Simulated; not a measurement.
Level of theory: DFT PBE, scalar-relativistic, plane waves, PAW. All cells share a 420 eV cutoff and Γ-centred k meshes spaced at most about 0.3 Å⁻¹ (about 0.25 or finer for metals, 2π included). No spin polarisation.

These are static total energies at zero pressure.

Compare these two cells of Al₂BC₃, each relaxed at this level.

1.

```cif
data_structure
_symmetry_space_group_name_H-M 'P-4m2'
_symmetry_Int_Tables_number 115
_cell_length_a 4.2038
_cell_length_b 4.2038
_cell_length_c 3.0665
_cell_angle_alpha 90.000
_cell_angle_beta 90.000
_cell_angle_gamma 90.000
_cell_volume 54.19
loop_
_atom_site_label
_atom_site_type_symbol
_atom_site_symmetry_multiplicity
_atom_site_Wyckoff_symbol
_atom_site_fract_x
_atom_site_fract_y
_atom_site_fract_z
_atom_site_occupancy
Al1 Al 2 g 0.00000 0.50000 0.16342 1
B1 B 1 d 0.00000 0.00000 0.50000 1
C1 C 1 b 0.50000 0.50000 0.00000 1
C2 C 1 a 0.00000 0.00000 0.00000 1
C3 C 1 c 0.50000 0.50000 0.50000 1
```

2.

```cif
data_structure
_symmetry_space_group_name_H-M 'P-3m1'
_symmetry_Int_Tables_number 164
_cell_length_a 2.8809
_cell_length_b 2.8809
_cell_length_c 6.9764
_cell_angle_alpha 90.000
_cell_angle_beta 90.000
_cell_angle_gamma 120.000
_cell_volume 50.14
loop_
_atom_site_label
_atom_site_type_symbol
_atom_site_symmetry_multiplicity
_atom_site_Wyckoff_symbol
_atom_site_fract_x
_atom_site_fract_y
_atom_site_fract_z
_atom_site_occupancy
Al1 Al 2 d 0.33333 0.66667 0.83355 1
B1 B 1 b 0.00000 0.00000 0.50000 1
C1 C 2 d 0.33333 0.66667 0.37406 1
C2 C 1 a 0.00000 0.00000 0.00000 1
```

Question: Which form is favoured at zero pressure, and by what margin per atom?

Answer: Cell 2 is lower, by 152 meV/atom. Cell 1 has space group P-4m2 (No. 115), 9.0 Å³/atom and no gap on its mesh; cell 2 has Al and B ordered on rock salt sites, space group P-3m1 (No. 164), 8.4 Å³/atom and no gap. Counting C atoms around Al and B (those within 1.25 times the shortest such distance or 1.15 times the sum of covalent radii, 1.27 where that leaves under three), cell 1 has Al 6, B 2 and cell 2 has Al 6, B 6. Cell 1 holds C–C chains (shortest 1.53 Å); in cell 2 the shortest C–C distance is 2.42 Å. The denser one is the lower, and pressure would at first widen the difference. Even the lower one lies +0.90 eV/atom against the reference forms of the elements (uncorrected), so neither is stable at this level. Both come from invented guesses. The lowest form computed isn't among them: it has space group P-6m2 (No. 187), 11.4 Å³/atom and lies 0.57 eV/atom below the best shown.

In P-4m2, P-3m1 an odd number of electrons in the primitive cell allows no gap without spin; a larger cell or a magnetic state could open one. Cells relaxed within their symmetry can be saddle points. Some types were kept out of the candidates beforehand, so the set may lack a known form.
